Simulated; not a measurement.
# What settings do to one calculation: Ti started on a Cd site in spinel CdIn2S4, 14 atoms, charge +2

unnamed code (PAW, plane waves), atoms fixed. The base input:

```yaml
crystal:
  lattice:
    - [0.000000, 5.424743, 5.424743]
    - [5.424743, 0.000000, 5.424743]
    - [5.424743, 5.424743, 0.000000]
  atoms:
    - { symbol: Ti, position: [0.133100, 0.129064, 0.120893] }
    - { symbol: Cd, position: [0.877369, 0.877931, 0.886194] }
    - { symbol: In, position: [0.483271, 0.491598, 0.516044] }
    - { symbol: In, position: [0.496968, 0.486343, 0.003642] }
    - { symbol: In, position: [0.505812, 0.995875, 0.504613] }
    - { symbol: In, position: [0.999204, 0.504421, 0.488466] }
    - { symbol: S, position: [0.232380, 0.273496, 0.279204] }
    - { symbol: S, position: [0.243818, 0.277905, 0.718867] }
    - { symbol: S, position: [0.267749, 0.728712, 0.241733] }
    - { symbol: S, position: [0.732739, 0.249916, 0.256889] }
    - { symbol: S, position: [0.734730, 0.762521, 0.268980] }
    - { symbol: S, position: [0.749451, 0.741359, 0.734570] }
    - { symbol: S, position: [0.734156, 0.276208, 0.734724] }
    - { symbol: S, position: [0.282018, 0.752815, 0.732252] }
kpoints:
  mp_grid: { grid: [2, 2, 2], shift: [0.5, 0.5, 0.5] }
hamiltonian:
  xc: pbesol
total_charge: 2
scf:
  occupations: { method: fermi_dirac, width: 0.01 }
output:
  forces: true
  eigenvalues: true
  populations: true
  charged_corrections: { epsilon: 17 }
```

Command:

```sh
dft run in.yaml --threads 8 --pin off --max-ram 13300MiB --runs-dir r --events-out ev --progress --plain
```

It converged in 12 iterations and 3.6 s of wall time on 8 threads of a Neoverse-V1 processor, on a host shared with other runs; peak host memory 0.89 GiB; largest force component 2.50 eV/Å. The cutoff was the default, 420 eV. The base isn't a converged reference: it has few k points, and its atoms are unrelaxed. Each run below changes the keys shown and caps the iterations.

```tsv
run	changed	ending	iterations	free energy less the base (meV per atom)	rms change of forces (eV/Å)	change of pressure (GPa)	wall time (s, shared host)
1	initial_magnetization 1, max_iter 90, total_charge 0	converged	15	other zero	0.713	–	7.9 CPU
2	mixing beta 0.4, max_iter 50	converged	10	0.0	0.000	–	2.7 CPU
3	width 0.1 eV, max_iter 90, total_charge 3	converged	12	other zero	0.233	–	4 CPU
4	mixing beta 1.5, max_iter 100	refused	–	–	–	–	–
5	width 0.5 eV, mixing beta 1.0, max_iter 60	converged	9	-137.5	0.600	–	3.4 CPU
6	ecutrho_ratio 3, max_iter 100	converged	11	0.0	0.000	–	2.8 CPU
7	width 0.1 eV, max_iter 80, total_charge 8	converged	16	other zero	0.779	–	3.9 CPU
8	xc pbe0, max_iter 90	converged	35	other zero	0.280	–	70 CPU
9	mixing algorithm msr1, max_iter 70	converged	12	0.0	0.000	–	2.9 CPU
10	max_iter 6, total_charge 1	not converged	–	–	–	–	–
```

«Other zero»: another functional, charge or dispersion term moves the zero of energy, so the difference says nothing of accuracy.

Runs with exact exchange count the iterations of all their loops.

Task: Which changes leave the result alone, and which of the same physical model moves the forces most?

Result: The forces move by under 0.002 eV/Å in runs 2, 6, 9. Run 5 (width 0.5 eV, mixing beta 1.0, max_iter 60) moves them most among the runs with the same functional, charge and dispersion term, by 0.600 eV/Å.

Task: Why did some runs give no result?

Result: - run 4: invalid value for `scf.mixing.beta`: must be finite and in (0, 1]; got 1.5
- run 10: did not converge after 6 iterations: dr2 = 1.03e-1 (threshold 1.00e-7), under the density mixer `msr1`, which `scf.mixing.algorithm: auto` chose by the deck's other keys (type `scf.mixing.algorithm: msr1` to keep it);
